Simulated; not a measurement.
## What a trial cell of MnI₂ relaxes into

Level of theory: DFT PBE, scalar-relativistic, plane waves, PAW. Cutoff 420 eV, Γ-centred k mesh, Gaussian smearing, collinear spin, first started from parallel moments.

A relaxed cell is given with its space group left out.

```
CELL_PARAMETERS angstrom
-3.44716 3.44716 4.63796
3.44716 -3.44716 4.63796
3.44716 3.44716 -4.63796
ATOMIC_POSITIONS crystal
Mn 0.00000 0.00000 0.00000
I 0.72935 0.72935 0.00000
I 0.27065 0.27065 0.00000
```

Formation energies are uncorrected and refer to the elements' standard structures at the same level.

Task: What space group does it have?

Result: I4/mmm (No. 139). Conventional cell: a = 6.894 Å, c = 9.276 Å. Around Mn lie 2 I at 2.51 Å; I has 1 Mn at 2.51 Å.

Task: What is its formation energy per atom?

Result: -0.038 eV/atom.

Task: Is it a metal?

Result: No, the gap on the 6×6×6 mesh is 1.61 eV.

Task: What net moment does it keep?

Result: 1.67 μB per atom, with site moments up to 4.23 μB.

The final run used a 6×6×6 mesh on its 3-atom cell and 0.02 eV smearing. Weakly bound directions are ill-defined at this level, which has no dispersion term. Spin–orbit coupling is left out. The cell came from a trial start, so MnI₂ may not exist in this structure.

Cost: 4 runs of about 9.5 core-minutes in all, on Arm Neoverse V1 (shared hosts).